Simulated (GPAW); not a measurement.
# CdO (Fm-3m) in GPAW: further runs, part 2 of 2

GPAW 26.7.0. The steps go on from the part before.

## (3) Density of states, PBE

File run.py:

```python
import numpy as np
from ase import Atoms
from ase.dft.bandgap import bandgap
from ase.io import write
from ase.units import GPa
from gpaw import GPAW, PW

atoms = Atoms(['Cd', 'O'],
              cell=[[0.0, 2.1055, 2.1055],
                    [2.1055, 0.0, 2.1055],
                    [2.1055, 2.1055, 0.0]],
              scaled_positions=[[0.0, 0.0, 0.0],
                                [0.5, 0.5, 0.5]],
              pbc=True)

calc = GPAW(mode=PW(600),
            xc='PBE',
            kpts={'size': (8, 8, 8), 'gamma': True},
            occupations={'name': 'fermi-dirac', 'width': 0.05},
            nbands=18,
            convergence={'density': 1e-05, 'energy': 1e-05},
            maxiter=150,
            txt='gpaw.txt')
atoms.calc = calc
energy = atoms.get_potential_energy()
forces = atoms.get_forces()
stress = atoms.get_stress()
calc.write('gs.gpw')
write('result.traj', atoms)
print(f'Energy: {energy:.6f} eV')
print('Forces (eV/A):')
print(forces.round(4))
print('Stress (GPa):', (stress / GPa).round(3))
print('Fermi level:', round(calc.get_fermi_level(), 4), 'eV')
print(f'Gap: {bandgap(calc)[0]:.4f} eV, direct: {bandgap(calc, direct=True)[0]:.4f} eV')

dense = calc.fixed_density(kpts={'size': (12, 12, 12), 'gamma': True}, update_fermi_level=True,
                           nbands=26, convergence={'bands': 'CBM+6.0', 'eigenstates': 1e-6}, txt='dos.txt')
ef = dense.get_fermi_level()
dos = dense.dos(shift_fermi_level=False)
energies = np.linspace(ef - 14, ef + 6, 401)
spins = [None]
columns = [energies] + [dos.raw_dos(energies, spin=s, width=0.2) for s in spins]
for symbol, l in [('Cd', 0), ('Cd', 1), ('Cd', 2), ('O', 0), ('O', 1)]:
    for s in spins:
        columns.append(sum(dos.raw_pdos(energies, a=a.index, l=l, spin=s, width=0.2)
                           for a in atoms if a.symbol == symbol))
np.savetxt('dos.dat', np.array(columns).T, fmt='%.4f')
print('Fermi level on the dense mesh:', round(ef, 4), 'eV')
```

Potentials or basis: GPAW PAW data sets (gpaw-data 1.2.1), pw.

Command:

```sh
> OMP_NUM_THREADS=1 python run.py
```

It took 21 s on 1 thread of Intel Xeon Platinum 8375C at 2.90GHz (Ice Lake), shared host; peak memory 0.18 GiB.

It converged, with:

```
Free energy            : -6.0096 eV
Pressure               : 108.6 GPa
Band gap on the k mesh : 0.25 eV, indirect (least direct gap 3.54 eV)
```

Levels at points of the mesh, in eV from the valence-band top:
```csv
k point,band 7,band 8,band 9,band 10,band 11,band 12
"(0.00, 0.00, 0.00)",-3.29,-3.29,-3.29,0.25,14.11,19.24
"(0.50, 0.50, 0.00)",-5.47,-4.64,-4.64,5.22,9.61,12.41
"(0.50, 0.50, 0.50)",-4.67,0.00,0.00,4.10,9.62,13.06
```

States per cell in windows of 1 eV (zero at the valence-band top; states under -8 eV left out):
```
from (eV)  total
     -8.0   1.73
     -7.0   2.54
     -6.0   0.30
     -5.0   1.99
     -4.0   1.01
     -3.0   1.06
     -2.0   0.89
     -1.0   0.75
      0.0   0.04
      1.0   0.02
      2.0   0.06
      3.0   0.11
      4.0   0.31
      5.0   0.52
```

Caveat: the cutoff is short for stress and forces, so pressures can be off by a GPa or more; the pressure on the cell as given is tens of GPa.

## (4) Band structure, GLLB-SC

File run.py:

```python
from ase import Atoms
from ase.dft.bandgap import bandgap
from ase.io import write
from gpaw import GPAW, PW

atoms = Atoms(['Cd', 'O'],
              cell=[[0.0, 2.1055, 2.1055],
                    [2.1055, 0.0, 2.1055],
                    [2.1055, 2.1055, 0.0]],
              scaled_positions=[[0.0, 0.0, 0.0],
                                [0.5, 0.5, 0.5]],
              pbc=True)

calc = GPAW(mode=PW(600),
            xc='GLLBSC',
            kpts={'size': (8, 8, 8), 'gamma': True},
            occupations={'name': 'fermi-dirac', 'width': 0.05},
            nbands=18,
            convergence={'density': 1e-05, 'energy': 1e-05},
            maxiter=150,
            txt='gpaw.txt')
atoms.calc = calc
energy = atoms.get_potential_energy()
calc.write('gs.gpw')
write('result.traj', atoms)
print('Fermi level:', round(calc.get_fermi_level(), 4), 'eV')
print(f'Gap: {bandgap(calc)[0]:.4f} eV, direct: {bandgap(calc, direct=True)[0]:.4f} eV')

path = atoms.cell.bandpath('GXWKGLUWLK,UX', npoints=60, eps=1e-4)
bs_calc = calc.fixed_density(kpts=path, symmetry='off', nbands=26,
                             convergence={'bands': 'CBM+6.0', 'eigenstates': 1e-6}, txt='bands.txt')
bs = bs_calc.band_structure()
bs.write('bs.json')
print(f'Gap on the path: {bandgap(bs_calc)[0]:.4f} eV')

homo, lumo = bs_calc.get_homo_lumo()
response = calc.hamiltonian.xc.response
dxc_pot = response.calculate_discontinuity_potential(homo, lumo)
ks_gap, dxc = bs_calc.hamiltonian.xc.response.calculate_discontinuity(dxc_pot)
print(f'Kohn-Sham gap {ks_gap:.4f} eV, discontinuity {dxc:.4f} eV, gap {ks_gap + dxc:.4f} eV')
```

Potentials or basis: the program's PAW data sets (release 1.2.1) made for this functional, pw.

Command:

```sh
> OMP_NUM_THREADS=1 python run.py
```

Run time: 34 s. Hardware: 1 thread of AMD EPYC 7R43 (Zen 3), shared host; peak memory 0.18 GiB.

The run converged. Its results:

- Band gap on the k mesh with the derivative discontinuity: 1.32 eV
- Band gap of the Kohn-Sham levels: 0.96 eV
- Derivative discontinuity: 0.36 eV

Levels at the corners of the path, in eV from the valence-band top:
| point | band 6 | band 7 | band 8 | band 9 | band 10 |
| --- | --- | --- | --- | --- | --- |
| Γ | -7.53 | -3.04 | -3.04 | -3.04 | 0.96 |
| X | -6.60 | -5.76 | -4.26 | -4.26 | 6.10 |
| W | -6.06 | -4.53 | -4.53 | -2.47 | 8.73 |
| K | -6.70 | -4.81 | -3.92 | -2.07 | 7.92 |
| Γ | -7.53 | -3.04 | -3.04 | -3.04 | 0.96 |
| L | -6.92 | -4.55 | 0.00 | 0.00 | 5.29 |
| U | -6.70 | -4.81 | -3.92 | -2.07 | 7.92 |
| W | -6.06 | -4.53 | -4.53 | -2.47 | 8.73 |
| L | -6.92 | -4.55 | 0.00 | 0.00 | 5.29 |
| K | -6.70 | -4.81 | -3.92 | -2.07 | 7.92 |
| U | -6.70 | -4.81 | -3.92 | -2.07 | 7.92 |
| X | -6.60 | -5.76 | -4.26 | -4.26 | 6.10 |

Caveat: the GLLB-SC gap is the Kohn-Sham gap of the path plus the derivative discontinuity; a model potential gives levels but no total energy. A k mesh can miss the band edges.

## (5) Band structure, PBE

File run.py:

```python
from ase import Atoms
from ase.dft.bandgap import bandgap
from ase.io import write
from ase.units import GPa
from gpaw import GPAW, PW

atoms = Atoms(['Cd', 'O'],
              cell=[[0.0, 2.1055, 2.1055],
                    [2.1055, 0.0, 2.1055],
                    [2.1055, 2.1055, 0.0]],
              scaled_positions=[[0.0, 0.0, 0.0],
                                [0.5, 0.5, 0.5]],
              pbc=True)

calc = GPAW(mode=PW(600),
            xc='PBE',
            kpts={'size': (8, 8, 8), 'gamma': True},
            occupations={'name': 'fermi-dirac', 'width': 0.05},
            nbands=18,
            convergence={'density': 1e-05, 'energy': 1e-05},
            maxiter=150,
            txt='gpaw.txt')
atoms.calc = calc
energy = atoms.get_potential_energy()
forces = atoms.get_forces()
stress = atoms.get_stress()
calc.write('gs.gpw')
write('result.traj', atoms)
print(f'Energy: {energy:.6f} eV')
print('Forces (eV/A):')
print(forces.round(4))
print('Stress (GPa):', (stress / GPa).round(3))
print('Fermi level:', round(calc.get_fermi_level(), 4), 'eV')
print(f'Gap: {bandgap(calc)[0]:.4f} eV, direct: {bandgap(calc, direct=True)[0]:.4f} eV')

path = atoms.cell.bandpath('GXWKGLUWLK,UX', npoints=100, eps=1e-4)
bs_calc = calc.fixed_density(kpts=path, symmetry='off', nbands=26,
                             convergence={'bands': 'CBM+6.0', 'eigenstates': 1e-6}, txt='bands.txt')
bs = bs_calc.band_structure()
bs.write('bs.json')
print(f'Gap on the path: {bandgap(bs_calc)[0]:.4f} eV')
```

Potentials or basis: GPAW PAW data sets (gpaw-data 1.2.1), pw.

Command:

```sh
> OMP_NUM_THREADS=1 python run.py
```

Run time: 35 s. Hardware: 1 thread of AMD EPYC 7R43 (Zen 3), shared host; peak memory 0.19 GiB.

Results (log left out):

* Free energy: -6.0096 eV
* Pressure: 108.6 GPa
* Band gap on the k mesh: 0.25 eV, indirect (least direct gap 3.54 eV)
* Band gap along the path: 0.25 eV, indirect (least direct gap 3.54 eV)

Levels at the corners of the path, in eV from the valence-band top:
```csv
point,band 6,band 7,band 8,band 9,band 10
Γ,-7.41,-3.29,-3.29,-3.29,0.25
X,-6.50,-5.47,-4.64,-4.64,5.22
W,-5.80,-4.81,-4.81,-2.66,8.03
K,-6.61,-5.01,-4.08,-2.20,7.09
Γ,-7.41,-3.29,-3.29,-3.29,0.25
L,-6.83,-4.67,0.00,0.00,4.10
U,-6.61,-5.01,-4.08,-2.20,7.09
W,-5.80,-4.81,-4.81,-2.66,8.03
L,-6.83,-4.67,0.00,0.00,4.10
K,-6.61,-5.01,-4.08,-2.20,7.09
U,-6.61,-5.01,-4.08,-2.20,7.09
X,-6.50,-5.47,-4.64,-4.64,5.22
```

Caveat: the cutoff is short for stress and forces, so pressures can be off by a GPa or more; the pressure on the cell as given is tens of GPa. Expect the measured gap to be larger: semilocal functionals such as PBE lack the derivative discontinuity.

## (6) Band structure, r2SCAN

Changes to run.py since step 5:

```diff
@@ -15,3 +15,3 @@
 calc = GPAW(mode=PW(600),
-            xc='PBE',
+            xc='MGGA_X_R2SCAN+MGGA_C_R2SCAN',
             kpts={'size': (8, 8, 8), 'gamma': True},
```

Potentials or basis: GPAW PAW data sets (gpaw-data 1.2.1), pw.

Command:

```sh
> OMP_NUM_THREADS=1 python run.py
```

It took 97 s on 1 thread of AMD EPYC 7R43 (Zen 3), shared host; peak memory 0.28 GiB.

It converged, with:

| Property | Result |
| --- | --- |
| Free energy | -21.6527 eV |
| Pressure | 105.0 GPa |
| Band gap on the k mesh | 0.79 eV, indirect (least direct gap 4.19 eV) |
| Band gap along the path | 0.79 eV, indirect (least direct gap 4.19 eV) |

Levels at the corners of the path, in eV from the valence-band top:
```csv
point,band 5,band 6,band 7,band 8,band 9,band 10
Γ,-7.58,-7.58,-3.39,-3.39,-3.39,0.79
X,-6.69,-6.69,-5.67,-4.73,-4.73,5.99
W,-6.69,-6.00,-4.90,-4.90,-2.65,8.83
K,-6.89,-6.80,-5.11,-4.14,-2.24,7.88
Γ,-7.58,-7.58,-3.39,-3.39,-3.39,0.79
L,-7.01,-7.01,-4.76,0.00,0.00,4.81
U,-6.89,-6.80,-5.11,-4.14,-2.24,7.88
W,-6.69,-6.00,-4.90,-4.90,-2.65,8.83
L,-7.01,-7.01,-4.76,0.00,0.00,4.81
K,-6.89,-6.80,-5.11,-4.14,-2.24,7.88
U,-6.89,-6.80,-5.11,-4.14,-2.24,7.88
X,-6.69,-6.69,-5.67,-4.73,-4.73,5.99
```

Caveat: the cutoff is short for stress and forces, so pressures can be off by a GPa or more; the pressure on the cell as given is tens of GPa; the PAW data sets were made with another functional, which shifts forces and pressure a little.

## (7) Summary

| task | level | potentials or basis | k mesh for the DOS | dos width | band path | band points | gap on the mesh (eV) | pressure (GPa) |
| --- | --- | --- | --- | --- | --- | --- | --- | --- |
| single point | TB-mBJ | GPAW PAW data sets for LDA (gpaw-data 1.2.1), pw | - | - | - | - | 2.04 | - |
| density of states | PBE | GPAW PAW data sets (gpaw-data 1.2.1), pw | 12 × 12 × 12 | 0.2 eV | - | - | 0.25 | 108.6 |
| band structure | GLLB-SC | the program's PAW data sets (release 1.2.1) made for this functional, pw | - | - | GXWKGLUWLK,UX | 60 | 1.32 | - |
| band structure | PBE | GPAW PAW data sets (gpaw-data 1.2.1), pw | - | - | GXWKGLUWLK,UX | 100 | 0.25 | 108.6 |
| band structure | r2SCAN | GPAW PAW data sets (gpaw-data 1.2.1), pw | - | - | GXWKGLUWLK,UX | 100 | 0.79 | 105.0 |

Alike in all rows: no spin polarisation; cell as given; k mesh 8 × 8 × 8; cutoff (eV) 600; smearing fermi-dirac 0.05 eV.

Caveats: the cutoff is short for stress and forces, so pressures can be off by a GPa or more (some runs); the pressure on the cell as given is tens of GPa (some runs); a model potential gives levels but no total energy (some runs); the PAW data sets were made with another functional, which shifts forces and pressure a little (some runs); the GLLB-SC gap is the Kohn-Sham gap of the path plus the derivative discontinuity (some runs).

Total energies depend on the potentials used, so only differences within one code and one set of settings carry meaning.
